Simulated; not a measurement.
Ribbons are cut from the relaxed Te2Mo monolayer (P-3m1, bond 2.75 Å, gap on the mesh 0.00 eV); N counts dimer lines (armchair) or zigzag chains, and the edge energy is per length, the mean of both edges over the sheet.

Method: DFT PBE, scalar-relativistic, plane waves, PAW.

Plane waves to 420 eV, a k mesh through Γ of 1×1×25 on the computed 9-atom cell and Gaussian smearing (0.05 eV); no spin polarisation.

Start (zigzag, N = 3):

```
CELL_PARAMETERS angstrom
17.10000 0.00000 0.00000
0.00000 13.00000 0.00000
0.00000 0.00000 3.50369
ATOMIC_POSITIONS crystal
Mo 0.32256 0.50000 0.00000
Mo 0.50000 0.50000 0.50000
Mo 0.67744 0.50000 0.00000
Te 0.26341 0.64328 0.50000
Te 0.44085 0.64328 0.00000
Te 0.61830 0.64328 0.50000
Te 0.38170 0.35672 0.50000
Te 0.55915 0.35672 0.00000
Te 0.73659 0.35672 0.50000
```

Question: Relax it.

Answer: The free energy falls by 197 meV/atom.

- edge energy (eV/Å): 0.082
- period (Å): 3.418
- gap on the mesh (eV): 0

Relaxed structure:
```
CELL_PARAMETERS angstrom
17.10000 0.00000 0.00000
0.00000 13.00000 0.00000
0.00000 0.00000 3.41794
ATOMIC_POSITIONS crystal
Mo 0.33933 0.53554 0.00000
Mo 0.50000 0.50000 0.50000
Mo 0.66067 0.46446 0.00000
Te 0.23429 0.61636 0.50000
Te 0.45753 0.65941 0.00000
Te 0.63638 0.62059 0.50000
Te 0.36362 0.37941 0.50000
Te 0.54247 0.34059 0.00000
Te 0.76571 0.38364 0.50000
```

Spin-orbit coupling is left out, which matters for the bands of heavy elements.

Edges run without spin may have a lower magnetic state.

The run took 2.7 min on 4 threads of Intel(R) Xeon(R) Platinum 8488C (Sapphire Rapids) (shared host), peak memory 2.1 GiB.